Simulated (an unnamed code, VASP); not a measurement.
# Cross-check of ZnSnO2 (alpha-NaFeO2 type (invented)) between VASP and the unnamed code

One calculation is typed for both programs; each brings its own data sets. How far apart do they land? The cell is generated by rule, not measured, and may not be a known phase. Of the first pair: The cell is taken from a series of runs on this material, whose earlier steps may have relaxed, scaled, displaced or heated it; both programs get it as it stands.

Method: plane waves, with VASP 6.6.1 beside it; PBE, in the unnamed code.

### Step 1. The starting structure

Symmetry: R-3m, No. 166, trigonal system. The conventional cell has a = 3.289 Å, b = 3.289 Å, c = 16.939 Å, α = 90.00°, β = 90.00°, γ = 120.00°. Nearest to Zn lie 6 O at 2.22 Å. Sn has 6 O at 2.54 Å nearest. Nearest to O lie 3 Zn at 2.22 Å and 3 Sn at 2.54 Å. Farther neighbours and most contacts between anions are not listed.

As a file:

```xyz
4
Lattice="1.6443 0.9494 5.6464 -1.6443 0.9494 5.6464 0.0000 -1.8987 5.6464" Properties=species:S:1:pos:R:3 pbc="T T T"
Zn    0.0000    0.0000    0.0000
Sn    0.0000    0.0000    8.4696
O     0.0000    0.0000    4.5042
O     0.0000    0.0000   12.4350
```

### Step 2. VASP: relaxation of cell and atoms, PBE, pair 1

The relaxed volume is the usual yardstick between codes: in a stiff, nearly cubic crystal its relative difference is about their pressure difference at one cell divided by the bulk modulus.

Lines of VASP's logs that name or quote its potential files are left out.

The input, INCAR:

```
SYSTEM = ZnSnO2
PREC = Accurate
ENCUT = 600
EDIFF = 1E-07
NELM = 120
ISMEAR = 0
SIGMA = 0.1
LREAL = .FALSE.
ALGO = Normal
GGA = PE
NBANDS = 25
LORBIT = 11
LWAVE = .FALSE.
LCHARG = .FALSE.
ISIF = 3
IBRION = 2
NSW = 80
EDIFFG = -0.005
LASPH = .TRUE.
GGA_COMPAT = .FALSE.
NELMIN = 4
KPAR = 2
```

The input, POSCAR:

```
ZnSnO2
1.0
    1.6443240000      0.9493510000      5.6464180000
   -1.6443240000      0.9493510000      5.6464180000
    0.0000000000     -1.8987030000      5.6464180000
Zn Sn O
1 1 2
Direct
    0.0000000000      0.0000000000      0.0000000000
    0.5000000000      0.5000000000      0.5000000000
    0.2659037996      0.2659037996      0.2659037996
    0.7340962004      0.7340962004      0.7340962004
```

The input, KPOINTS:

```
Automatic mesh
0
Gamma
15 15 15
0 0 0
```

PAW data sets: Zn, Sn_d and O (PBE family, release 64).

Launch:

```console
mpirun -np 2 vasp_std
```

Numbers of over 12 decimals in the logs are rounded to 6 here.

Output:

```text
[banner, memory and clock lines left out]
running    2 mpi-ranks, on    1 nodes
 distrk:  each k-point on    1 cores,    2 groups
 distr:  one band on    1 cores,    1 groups

 POSCAR found type information on POSCAR ZnSnO
 POSCAR found :  3 types and       4 ions
 LDA part: xc-table for (Slater+PW92), standard interpolation
 POSCAR, INCAR and KPOINTS ok, starting setup
 FFT: planning ... GRIDC
 FFT: planning ... GRID_SOFT
 FFT: planning ... GRID
 WAVECAR not read
 entering main loop
       N       E                     dE             d eps       ncg     rms          rms(c)
DAV:   1     0.367484339092E+03    0.36748E+03   -0.21627E+04 17571   0.260E+03
DAV:   2     0.266259592071E+02   -0.34086E+03   -0.32879E+03 18136   0.534E+02
DAV:   3    -0.205708987846E+02   -0.47197E+02   -0.46262E+02 20257   0.177E+02
DAV:   4    -0.221387345568E+02   -0.15678E+01   -0.15620E+01 19410   0.344E+01
DAV:   5    -0.221656141346E+02   -0.26880E-01   -0.26869E-01 21181   0.473E+00    0.117E+01
DAV:   6    -0.187458354215E+02    0.34198E+01   -0.13946E+01 26827   0.847E+01    0.650E+00
DAV:   7    -0.187149793173E+02    0.30856E-01   -0.27130E+00 18661   0.150E+01    0.352E+00
DAV:   8    -0.186946574134E+02    0.20322E-01   -0.47108E-01 19159   0.520E+00    0.105E+00
DAV:   9    -0.186775942556E+02    0.17063E-01   -0.76507E-02 26134   0.364E+00    0.167E-01
DAV:  10    -0.186783748424E+02   -0.78059E-03   -0.83366E-03 20156   0.969E-01    0.123E-01
DAV:  11    -0.186781995845E+02    0.17526E-03   -0.15099E-03 26061   0.504E-01    0.303E-02
DAV:  12    -0.186782083289E+02   -0.87444E-05   -0.14555E-04 18867   0.126E-01    0.177E-02
DAV:  13    -0.186782067348E+02    0.15941E-05   -0.15270E-05 20970   0.308E-02    0.654E-03
DAV:  14    -0.186782067096E+02    0.25187E-07   -0.18461E-06 25213   0.197E-02    0.408E-03
DAV:  15    -0.186782063675E+02    0.34212E-06   -0.10515E-06 23500   0.157E-02    0.150E-03
DAV:  16    -0.186782063416E+02    0.25912E-07   -0.12653E-07  9496   0.321E-03
   1 F= -.18678206E+02 E0= -.18677930E+02  d E =-.186782E+02
[...]
2 F= -.18678258E+02 E0= -.18677994E+02  d E =-.513879E-04
[...]
3 F= -.18678257E+02 E0= -.18677996E+02  d E =-.508981E-04
[...]
4 F= -.18678258E+02 E0= -.18677996E+02  d E =-.513708E-04
[...]
5 F= -.18678258E+02 E0= -.18677996E+02  d E =-.513657E-04
 curvature:  -0.24 expect dE=-0.679E-05 dE for cont linesearch -0.103E-06
 ZBRENT: accuracy reached
 trial: gam= 0.36781 g(F)=  0.124E-04 g(S)=  0.162E-04 ort =-0.641E-05 (trialstep = 0.103E+01)
 search vector abs. value=  0.367E-04
 bond charge predicted
       N       E                     dE             d eps       ncg     rms          rms(c)
DAV:   1    -0.186782737596E+02   -0.15970E-04   -0.97164E-03 17256   0.709E-01    0.371E-02
DAV:   2    -0.186782787858E+02   -0.50262E-05   -0.28745E-04 20829   0.172E-01    0.154E-02
DAV:   3    -0.186782749667E+02    0.38191E-05   -0.85460E-06 21892   0.486E-02    0.847E-03
DAV:   4    -0.186782737734E+02    0.11933E-05   -0.31992E-06 24118   0.219E-02    0.190E-03
DAV:   5    -0.186782738624E+02   -0.88988E-07   -0.62464E-07 17903   0.643E-03
   6 F= -.18678274E+02 E0= -.18678016E+02  d E =-.161551E-04
 trial-energy change:   -0.000016  1 .order   -0.000016   -0.000027   -0.000005
 step:   1.2711(harm=  1.2711)  dis= 0.00114  next Energy=   -18.678274 (dE=-0.167E-04)
 reached required accuracy - stopping structural energy minimisation
```

Hardware: 2 MPI ranks of Intel Xeon Platinum 8375C at 2.90GHz (Ice Lake), shared host.

From OUTCAR (step 2):

```text
ion  position               nearest neighbor table
   1  0.000  0.000  0.000-   4 2.22   4 2.22   3 2.22   3 2.22   4 2.22   3 2.22   2 3.40   2 3.40
                             2 3.40   2 3.40   2 3.40   2 3.40
   2  0.500  0.500  0.500-   3 2.54   3 2.54   4 2.54   4 2.54   3 2.54   4 2.54   1 3.40   1 3.40
                             1 3.40   1 3.40   1 3.40   1 3.40
   3  0.266  0.266  0.266-   1 2.22   1 2.22   1 2.22   2 2.54   2 2.54   2 2.54
   4  0.734  0.734  0.734-   1 2.22   1 2.22   1 2.22   2 2.54   2 2.54   2 2.54

  LATTYP: Found a trigonal (rhomboedric) cell.
 ALAT       =     5.9571054186
 COS(alpha) =     0.8476177142

 Subroutine GETGRP returns: Found 12 space group operations
 (whereof 12 operations were pure point group operations)

The static configuration has the point symmetry D_3d.

 Found    344 irreducible k-points:

   k-points           NKPTS =    344   k-points in BZ     NKDIM =    344   number of bands    NBANDS=     25

   dimension x,y,z NGX =    48 NGY =   48 NGZ =   48
   dimension x,y,z NGXF=    96 NGYF=   96 NGZF=   96

   ENCUT  =  600.0 eV  44.10 Ry    6.64 a.u.  11.90 11.90 11.90*2*pi/ulx,y,z

   NELECT =      38.0000    total number of electrons

 k-points in reciprocal lattice and weights: Automatic mesh
   0.00000000  0.00000000  0.00000000       0.000
   0.06666667 -0.00000000 -0.00000000       0.002
   0.13333333  0.00000000  0.00000000       0.002
   0.20000000 -0.00000000 -0.00000000       0.002
   0.26666667  0.00000000  0.00000000       0.002
   0.33333333 -0.00000000 -0.00000000       0.002
   0.40000000  0.00000000 -0.00000000       0.002
   0.46666667 -0.00000000 -0.00000000       0.002
   0.06666667  0.06666667 -0.00000000       0.002
[...]
0.46666667  0.46666667  0.46666667       0.001
  -0.46666667  0.46666667  0.46666667       0.002

 average (electrostatic) potential at core
       1 -32.3293       2-101.0939       3 -69.1817       4 -69.1817

 E-fermi :   6.0603

 k-point     1 :       0.0000    0.0000    0.0000
  band No.  band energies     occupation
    ...
     15       2.8831      2.00000
     16       3.5809      2.00000
     17       3.5809      2.00000
     18       4.2847      2.00000
     19       4.2847      2.00000
     20       7.8939      0.00000
     21      10.1283      0.00000
     22      13.3841      0.00000
     23      13.3842      0.00000
     24      17.0231      0.00000
    ...

 k-point     2 :       0.0667   -0.0000   -0.0000
  band No.  band energies     occupation
    ...
     15       2.9141      2.00000
     16       3.5568      2.00000
     17       3.8837      2.00000
     18       4.1178      2.00000
     19       4.2525      2.00000
     20       8.0911      0.00000
     21      10.1099      0.00000
     22      12.8825      0.00000
     23      13.3149      0.00000
     24      16.8666      0.00000
    ...

 k-point     3 :       0.1333    0.0000    0.0000
  band No.  band energies     occupation
    ...
     15       2.8839      2.00000
     16       3.4818      2.00000
     17       3.6024      2.00000
     18       4.1692      2.00000
     19       4.5129      2.00000
     20       8.5601      0.00000
     21       9.9978      0.00000
     22      11.8942      0.00000
     23      13.1038      0.00000
     24      16.0006      0.00000
    ...

  Total       -0.0027767     -0.0027767     -0.0113743      0.0000000      0.0000000      0.0000000
  in kB       -0.0839986     -0.0839987     -0.3440835      0.0000000      0.0000000      0.0000000
  external PRESSURE =      -0.1706936 kB  Pullay stress =       0.0000000 kB

  energy-cutoff  :      600.00
  volume of cell :       52.96
      direct lattice vectors                 reciprocal lattice vectors
     1.645299015  0.949913926  5.647962171     0.303896128  0.175454432  0.059018347
    -1.645299015  0.949913926  5.647962171    -0.303896128  0.175454432  0.059018347
    -0.000000000 -1.899828853  5.647962171     0.000000000 -0.350908864  0.059018316

 POSITION                                       TOTAL-FORCE (eV/Angst)
 -----------------------------------------------------------------------------------
     -1.64530     -0.94991     11.29592         0.000000     -0.000000     -0.000000
     -0.00000     -0.00000      8.47194        -0.000000     -0.000000      0.000000
     -0.00000     -0.00000      4.50345         0.000000      0.000000     -0.001513
     -0.00000     -0.00000     12.44044        -0.000000     -0.000000      0.001513
 -----------------------------------------------------------------------------------
    total drift:                                0.000000     -0.000000     -0.000000

  FREE ENERGIE OF THE ION-ELECTRON SYSTEM (eV)
  ---------------------------------------------------
  free  energy   TOTEN  =       -18.6782738624 eV

  energy  without entropy=      -18.6777588346  energy(sigma->0) =      -18.67801635

 reached required accuracy - stopping structural energy minimisation

 total charge
# of ion       s       p       d       tot
------------------------------------------
    1        0.392   0.328   9.863  10.583
    2        1.428   0.593  10.032  12.053
    3        1.577   3.338   0.000   4.915
    4        1.577   3.338   0.000   4.915
--------------------------------------------------
tot          4.975   7.596  19.895  32.466

[... 3 further parts left out ...]
```

CONTCAR:

```
ZnSnO2
   1.00000000000000
     1.6452990153326315    0.9499139258395422    5.6479621707033578
    -1.6452990153326315    0.9499139258395422    5.6479621707033578
    -0.0000000000000000   -1.8998288525452207    5.6479621707492660
  Zn              Sn              O
     1     1     2
Direct
     0.0000000000000000    1.0000000000000000    1.0000000000000000
     0.5000000000000000    0.5000000000000000    0.5000000000000000
     0.2657860538336875    0.2657860538336875    0.2657860538336959
     0.7342139461663124    0.7342139461663124    0.7342139461663041
```

The gap is under twice the smearing width, so the edge states are partly filled and the run can't tell a small gap from a semimetal.

### Step 3. The unnamed code: relaxation of cell and atoms, PBE, pair 1

The unnamed code runs on its default PAW (the set named soft_2) files.

The same cell, functional, mesh and smearing now go to the unnamed code, which takes its cutoff from its data sets.

The input, input.yaml:

```yaml
crystal:
  lattice:
    - [1.6443244955, 0.9493510086, 5.6464181439]
    - [-1.6443244955, 0.9493510086, 5.6464181439]
    - [0.0, -1.8987025618, 5.6464180523]
  atoms:
    - { symbol: Zn, position: [1.0, 0.0, 0.0] }
    - { symbol: Sn, position: [0.5, 0.5, 0.5] }
    - { symbol: O, position: [0.2659038108, 0.2659038108, 0.2659038108] }
    - { symbol: O, position: [0.7340961892, 0.7340961892, 0.7340961892] }
kpoints:
  mp_grid: { grid: [15, 15, 15] }
hamiltonian:
  xc: pbe
scf:
  occupations: { method: gaussian, width: 0.1 }
output:
  forces: true
  stress: true
  eigenvalues: true
relax:
  adjacent_minimum: "off"
  f_tol: 0.005
  max_steps: 80
  cell: { stress_tol: 0.05 }
```

Launch:

```console
dft run input.yaml --threads 2 --pin off --max-ram 5120MiB --backend cpu --events-out ev --progress --plain --runs-dir out
```

Output:

```text
basis.fft_grid_basis auto: the FFT boxes are laid along the combinations [[1, 0, -1], [0, 1, -1], [0, 0, 1]] of the cell's own vectors, 3.289, 3.289 and 5.957 Å long. The dense box has 24×24×40 points. Along the cell's own vectors, as sized, it would have 40×40×40, 2.78 times as many. Of the 12 symmetry operations that the crystal satisfies within crystal.symmetry.tolerance (time reversal apart; of a slab, those that [...]
Engine: dft, x86_64-unknown-linux-gnu
Pseudopotentials: kind: paw
Pseudopotential: Zn, paw, valence charge 12, recommended cutoff 420 eV (normal), Zn.paw
Pseudopotential: Sn, paw, valence charge 14, recommended cutoff 420 eV (normal), Sn.paw
Pseudopotential: O, paw, valence charge 6, recommended cutoff 420 eV (normal), O.paw
Functional definition: PBE
  parameter kappa = 0.804
  parameter beta = 0.066725
  exchange = pbe_x(kappa = kappa, mu = beta*pi^2/3)
  correlation = pbe_c(beta = beta)
Crystal: 4 atoms, lattice volume = 52.886 Å³
Basis set: ecut = 420 eV, 1051 PW (Γ), FFT grids on a1−a3, a2−a3, a3, exchange–correlation on 48×48×80 points (8 copies of the dense FFT grid, shifted against one another)
Bands: 23, of which v1, the nominal top of the filled ones, is band 19 counted from 1 (18 counted from 0)
Symmetry: 12 space group operations
Space group: R-3m (ITA 166), of the structure as read, at distance tolerance 3.8e-5 Å
k-points: 344 of 3375
Non-local potential: Zn, projectors of the file, l = 0: 2, l = 1: 2, l = 2: 3, l = 3: 1
Non-local potential: Sn, projectors of the file, l = 0: 2, l = 1: 2, l = 2: 2, l = 3: 2
Non-local potential: O, projectors of the file, l = 0: 2, l = 1: 2, l = 2: 1
PAW form: soft (Blöchl's): semilocal exchange-correlation on the pseudo side does not see the compensation charge
PAW one-centre angular grid: Zn, 590 points (default); XC on 64 Gauss nodes
PAW one-centre angular grid: Sn, 590 points (default); XC on 64 Gauss nodes
PAW one-centre angular grid: O, 110 points (default); XC on 64 Gauss nodes
Initial density: superposition of atomic densities (neutral atoms: chi_scale 0, normalization atom), corrected by the library's trained network
Initial wavefunctions: pseudopotential atomic-orbital guess
Functional: x = pbe(κ = 0.804, μ = 0.219515), c = pbe(β = 0.066725)
SCF iter   1: F=—  HF=-10476.899627 eV  |F-HF|=—  |Δ(HF+E_count)|=         —  Δρ=4.13e-3  dr2=1.35e-2  ethr=1.77e-3  ⟨swp⟩=5.5  Hψ=37400  notcnv=0
preconditioner: auto → none  [insulator: Δε(μ)=0.120 eV  Ē_g=14.646 eV  σ=0.100 eV  W_gap=0.58  n_scr=16 (ndim 8)  ℏωp=31.5 eV  f_vac=0.000  D(μ)=0.07/eV (n_scr^D=0)  ε∞_Penn≈5.6]
SCF iter   2: F=—  HF=-10476.896856 eV  |F-HF|=—  |Δ(HF+E_count)|=   2.77e-3  Δρ=1.28e-3  dr2=8.79e-4  ethr=3.56e-5  ⟨swp⟩=1.3  Hψ=12238  notcnv=0
SCF iter   3: F=—  HF=-10476.896858 eV  |F-HF|=—  |Δ(HF+E_count)|=   1.63e-6  Δρ=5.25e-4  dr2=8.23e-5  ethr=2.31e-6  ⟨swp⟩=2.0  Hψ=11725  notcnv=0
SCF iter   4: F=—  HF=-10476.896824 eV  |F-HF|=—  |Δ(HF+E_count)|=   3.37e-5  Δρ=2.02e-4  dr2=1.17e-5  ethr=2.17e-7  ⟨swp⟩=2.0  Hψ=11986  notcnv=0
SCF iter   5: F=—  HF=-10476.896826 eV  |F-HF|=—  |Δ(HF+E_count)|=   1.62e-6  Δρ=5.75e-5  dr2=7.30e-7  ethr=3.09e-8  ⟨swp⟩=2.0  Hψ=11975  notcnv=0
SCF iter   6: F=-10476.896827 eV  HF=-10476.896827 eV  |F-HF|=3.89e-8  |Δ(HF+E_count)|=   8.42e-7  Δρ=1.11e-5  dr2=2.58e-8  ethr=2.63e-10  ⟨swp⟩=6.0  Hψ=35523  notcnv=0
SCF 1 converged in 6 iterations: F = -10476.896827 eV  dr2 = 2.58e-8
  greatest PAW one-centre occupation: 0.993 electrons in one spin orbital (limit 2), on the Sn atom at site 1 (counted from 0), in its partial waves of l = 2
relax step   1: F+E_penalty+E_count = -10476.89682664 eV  Δ(F+E_penalty+E_count) = +0.000e0 eV  max|allowed force component| = 4.718e-4 eV/Å  Δτ_max = 0.0000 Å  P = -0.012 GPa  Ω = 52.886 Å³  (6 SCF iters, dr2 threshold 1.00e-7 eV, accepted)
Initial density: handed on by an earlier stage of this run
Initial wavefunctions: pseudopotential atomic-orbital guess (no wavefunctions were taken with the density)
iter 1 solved again at ethr=8.08e-8 eV; its pass at ethr=3.10e-3 eV (dr2=3.07e-5 eV) is discarded
SCF iter   1: F=—  HF=-10476.896859 eV  |F-HF|=—  |Δ(HF+E_count)|=         —  Δρ=1.12e-5  dr2=2.63e-8  ethr=8.08e-8  ⟨swp⟩=3.0  Hψ=56446  notcnv=0
preconditioner: auto → Kerker (q_TF=auto, 2.582 Å⁻¹)  [metal: Δε(μ)=0.080 eV  Ē_g=14.629 eV  σ=0.100 eV  W_gap=0.40  n_scr=16 (ndim 8)  ℏωp=31.5 eV  f_vac=0.000  D(μ)=0.11/eV (n_scr^D=0)]
SCF iter   2: F=—  HF=-10476.896827 eV  |F-HF|=—  |Δ(HF+E_count)|=   3.22e-5  Δρ=6.52e-6  dr2=9.65e-9  ethr=6.91e-11  ⟨swp⟩=2.6  Hψ=15061  notcnv=0
SCF iter   3: F=—  HF=-10476.896827 eV  |F-HF|=—  |Δ(HF+E_count)|=   1.76e-8  Δρ=1.38e-6  dr2=8.11e-10  ethr=2.54e-11  ⟨swp⟩=2.0  Hψ=12160  notcnv=0
SCF iter   4: F=—  HF=-10476.896827 eV  |F-HF|=—  |Δ(HF+E_count)|=  5.11e-10  Δρ=3.99e-7  dr2=8.99e-11  ethr=2.13e-12  ⟨swp⟩=2.0  Hψ=14412  notcnv=0
iter 5 did not close the SCF: its close was put off for the readings that it lacked (scf_convergence_deferred on its scf_iter line)
SCF iter   5: F=-10476.896827 eV  HF=-10476.896827 eV  |F-HF|=1.46e-11  |Δ(HF+E_count)|=  3.09e-11  Δρ=1.85e-7  dr2=1.30e-11  ethr=1.00e-12  ⟨swp⟩=1.0  Hψ=7912  notcnv=0
SCF iter   6: F=-10476.896827 eV  HF=-10476.896827 eV  |F-HF|=1.27e-11  |Δ(HF+E_count)|=    0.00e0  Δρ=1.21e-7  dr2=4.99e-12  ethr=1.00e-12  ⟨swp⟩=3.5  Hψ=28457  notcnv=0
SCF 2 converged in 6 iterations: F = -10476.896827 eV  dr2 = 4.99e-12
relax step   2: F+E_penalty+E_count = -10476.89682665 eV  Δ(F+E_penalty+E_count) = -7.109e-9 eV  max|allowed force component| = 4.631e-4 eV/Å  Δτ_max = 0.0000 Å  P = -0.012 GPa  Ω = 52.886 Å³  stress off target by 2.36e-2 GPa  SCF on the basis re-selected at this cell (its energy is not comparable with the rows above)  (6 SCF iters)
basis re-selected at this cell: Δ(F+E_penalty+E_count) = -7.109e-9 eV, ΔP = +0.000 GPa vs the last step (what re-selecting the basis moved, of the pressure what is left beyond the Pulay correction that the steps carried, after the strain that the cell walked since its last selection, with what the two solves' SCF thresholds leave and, on support functions, any second-order correction that the steps lacked; it is no m [...]
SCF converged after 6 iterations
Free energy (F): -10476.896827 eV
Harris-Foulkes:  -10476.896827 eV  (|F-HF|=1.27e-11)
Internal energy: -10476.896300 eV  (E = F + TS)
E sigma→0 (E₀):  -10476.896563 eV
Entropy (-TS):   -0.000527 eV (-0.132 meV/atom)
Fermi energy:    10.663262 eV
--- Per-component energies (eV) ---
  E_band       = 5.028084
  E_kinetic    = 663.342129
  E_local      = -2815.659258  (includes V_loc(G=0)·N_el)
  E_nonlocal   = 683.522801
  E_hartree    = 1317.396143
  E_xc         = -667.159022
  E_vxc        = -335.700504  (∫ρ·V_xc dr)
  E_paw        = -6280.765592  (= ΣΔE_a)
  E_vpaw       = -825.273730  (= ΣTr[D̂ρ^β])
  E_aug_tail   = 0.004431  (compensation charges beyond the density's cutoff)
  E_ewald      = -3377.577932
  E_smearing   = -0.000527  (= −TS)
  E_closure    = 0.000000  (closes the sum)
  Σ components = -10476.896827   (vs F -10476.896827, Δ=0.00e0)
--- Forces (eV/Å), atoms counted from 1 ---
  atom   1  Zn    -0.00000000     0.00000000     0.00000000
  atom   2  Sn     0.00000000     0.00000000    -0.00000000
  atom   3  O      0.00000000    -0.00000000     0.00046308
  atom   4  O      0.00000000     0.00000000    -0.00046308
  max |Σ_I F_I| component: 1.63e-19 eV/Å
--- Stress (GPa, compression-positive) ---
       -0.023620       0.000000       0.000000
        0.000000      -0.023620      -0.000000
        0.000000      -0.000000       0.011895
  P = ⅓ Tr σ = -0.0118 GPa (-0.118 kbar)
--- Band table (eV; the first three rows and the last of 344) ---
  k-point 0: bands = [... 15 lower, 8.1818, 8.1818, 8.8892, 8.8892, 12.5148, 14.7542, 18.0053, 18.0053]
  k-point 1: bands = [... 15 lower, 8.1577, 8.4870, 8.7232, 8.8572, 12.7108, 14.7375, 17.5001, 17.9349]
  k-point 2: bands = [... 15 lower, 8.0826, 8.2080, 8.7740, 9.1169, 13.1771, 14.6292, 16.5064, 17.7209]
  k-point 343: bands = [... 15 lower, 8.1890, 8.6617, 8.8194, 10.2779, 11.0785, 16.6474, 17.6887, 17.9031]
--- Relaxed structure (1 steps of the walk, 1 accepted, 1 SCFs on fresh bases) ---
  F+E_penalty+E_count = -10476.89682665 eV   max|allowed force component| = 4.631e-4 eV/Å   (the final SCF, on the basis selected at the relaxed cell)
  cell:  # Å, volume = 52.8858 Å³
    - [1.644324, 0.949351, 5.646418]
    - [-1.644324, 0.949351, 5.646418]
    - [0.0, -1.898703, 5.646418]
  atoms:
    - { symbol: Zn, position: [1.0, 0.0, 0.0] }
    - { symbol: Sn, position: [0.500000, 0.500000, 0.500000] }
    - { symbol: O, position: [0.2659038108, 0.2659038108, 0.265904] }
    - { symbol: O, position: [0.7340961892, 0.7340961892, 0.734096] }
```

It took 16 s on 2 threads of Intel Xeon Platinum 8488C (Sapphire Rapids), shared host; peak memory 0.67 GiB.

The column dr2 measures how far the density is from self-consistency, as an energy; F and HF (Harris–Foulkes) agree once it is small.

(Continued in part 2 of 2.)

[Lines on the potential files, build, host, timing and source positions are cut from VASP's logs without a mark.]

[Logs are printed without paths, hosts, clocks, repeated set-up lines and the standing remarks that a program may print on its own settings, such as how far it seeks lower states.]

[Hosts, paths, dates, database ids (printed as entryN), source tags and the programs' standing remarks are cut or masked in the printed files.]

[VASP runs that did not converge can be left out without a line of their own.]
